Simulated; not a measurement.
## Structure optimisation: iron, dhcp

Method: DFT, RPBE, plane waves (420 eV) with PAW, scalar-relativistic. The PAW files were generated under PBE, with cores re-solved for the functional.

k-point mesh 14×14×4, Fermi-Dirac smearing 0.05 eV, starting moments 2.50 ×2, -2.50 ×2 μB. Cell and atoms relax.

Starting structure:

```xyz
4
Lattice="2.5538 0.0000 0.0000 -1.2769 2.2116 0.0000 0.0000 0.0000 8.3406" Properties=species:S:1:pos:R:3 pbc="T T T"
Fe    0.0000    0.0000    0.0000
Fe    0.0000    0.0000    4.1703
Fe    0.0000    1.4744    2.0851
Fe    1.2769    0.7372    6.2554
```

Problem. What cell does the relaxation end in?

Solution. P6_3/mmc (spin ignored) with a = 2.480 Å, c = 8.214 Å (c/a = 3.312); 10.94 Å³ per atom against 11.78 at the start (-7.1 %).

Problem. How much energy does the relaxation gain?

Solution. 24.6 meV per atom.

Problem. Which magnetic state does it end in?

Solution. ferrimagnetic, largest moment 1.66 μB in the atomic sphere; moments -1.66 ×2, 1.10 ×2 μB.

The RPBE relaxation behind this (4 atoms in its input) took 94 s (wall time) on 2 threads of Arm Neoverse V1. The host was shared, and the program was a development build.
